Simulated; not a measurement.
The cell is an ordered 4-atom cell of RbNaF2 on the rocksalt lattice (R-3m); cell and atoms were relaxed with r2SCAN. Space group R-3m (No. 166), trigonal; a = 3.574 Å, c = 18.205 Å in the conventional setting, 16.78 Å³ an atom. Na has 6 F at 2.40 Å; Rb has 6 F at 2.74 Å; F has 3 Na at 2.40 Å and 3 Rb at 2.74 Å.

```
CELL_PARAMETERS angstrom
1.78683 1.03162 6.06827
-1.78683 1.03162 6.06827
0.00000 -2.06325 6.06827
ATOMIC_POSITIONS crystal
Na 0.00000 0.00000 0.00000
Rb 0.50000 0.50000 0.50000
F 0.26547 0.26547 0.26547
F 0.73453 0.73453 0.73453
```

The questions ask for values computed with an electronic-structure code on this geometry. No magnetic order and no zero-point or thermal motion; the cell was built from a prototype and may be hypothetical.

Given (8×8×8 mesh): PBE gives a direct gap of 5.85 eV at Γ.

**Question.** What does PBE+SOC give for the gap (8×8×8 mesh)?

**Answer.** With PBE+SOC the gap is 5.84 eV and direct, at Γ. The gap differs by -0.01 eV from PBE's.

**Question.** What does r2SCAN give for the gap (8×8×8 mesh)?

**Answer.** r2SCAN gives a direct gap of 6.59 eV at Γ. The gap differs by +0.74 eV from PBE's.

**Question.** How does the gap change from PBE to HSE06 (6×6×6)?

**Answer.** The HSE06 gap is direct at Γ: 7.87 eV. The gap differs by +2.02 eV from PBE's.

**Question.** What does PBE0 give for the gap (6×6×6 mesh)?

**Answer.** PBE0 gives a direct gap of 8.63 eV at Γ. The gap differs by +2.78 eV from PBE's.

**Question.** What does G0W0@PBE with 200 empty bands, a screening cutoff of 120 eV and a 4×4×4 mesh give?

**Answer.** 9.21 eV (PBE's gap over the path plus the quasiparticle shift read on the mesh). G0W0 moves the gap on the mesh from 5.85 eV (PBE) to 9.21 eV (direct at Γ). Renormalisation factors Z lie between 0.79 and 0.89. The G0W0 figures hold for the stated bands, cutoff and mesh and aren't extrapolated.

**Question.** Roughly how does the cost of the HSE06 run (6×6×6) compare with r2SCAN's (8×8×8)?

**Answer.** About 17 times as much (5 core-minutes against 18 core-seconds, on 2 threads of Arm Neoverse V1, on a shared host).

**Question.** How strongly does the crystal screen a field with clamped ions (r2SCAN)?

**Answer.** The clamped-ion dielectric constant comes out as 2.01 along x and y, 2.00 along z. Born charges, averaged over directions: Na +1.07, Rb +1.18, F -1.13 e.

Only the levels marked +SOC include spin-orbit coupling.
